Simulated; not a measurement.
Wanted: the native input for a run.

| Quantity | Value |
| --- | --- |
| Task | single point |
| Functional | PBE0 |
| Potentials or basis | built-in PAW |
| Cutoff | 420 eV (not typed: the program's choice for these potentials) |
| k mesh | 4 × 4 × 2 |
| Occupations | fermi-dirac, width 0.05 eV |
| Spin | spin-orbit coupling, no magnetisation |

Crystal: ZrAs.

```
Zr As
1.0
     3.10380    0.00000    0.00000
    -1.55190    2.68797    0.00000
     0.00000    0.00000    5.40108
Zr As
1 1
Cartesian
  0.0000 0.0000 0.0000
  0.0000 0.0000 2.7005
```

The cell was built by a generator and needn't be a form met in nature.

The input as run:

input

```
crystal:
  lattice:
    - [3.1038, 0.0, 0.0]
    - [-1.5519, 2.68797, 0.0]
    - [0.0, 0.0, 5.40108]
  atoms:
    - { symbol: Zr, position: [0.0, 0.0, 0.0] }
    - { symbol: As, position: [0.0, 0.0, 0.5] }
hamiltonian:
  xc: pbe0
  pseudopotentials: { kind: paw_fr }
magnetization:
  noncollinear: true
  spin_orbit: true
kpoints:
  mp_grid: { grid: [4, 4, 2] }
scf:
  occupations: { method: fermi_dirac, width: 0.05 }
output:
  forces: true
  stress: true
  eigenvalues: true
```

Results of the run:

```yaml
Pressure: -1.2 GPa
Band_gap_on_the_k_mesh: none (metal or under the smearing width)
```

Caveat: the k mesh is coarse (spacing up to 0.58 Å⁻¹), so the values aren't converged, least of all with exact exchange; the PAW data sets come from PBE, with cores solved anew for the run's functional, which leaves a small shift of forces and pressure; the thresholds are loose for stress.

Wall time 27 s on 1 × NVIDIA H100 80GB HBM3 with 2 threads of AMD EPYC 7R13 Processor (Zen 3), on a shared host, peak memory 1.7 GiB.
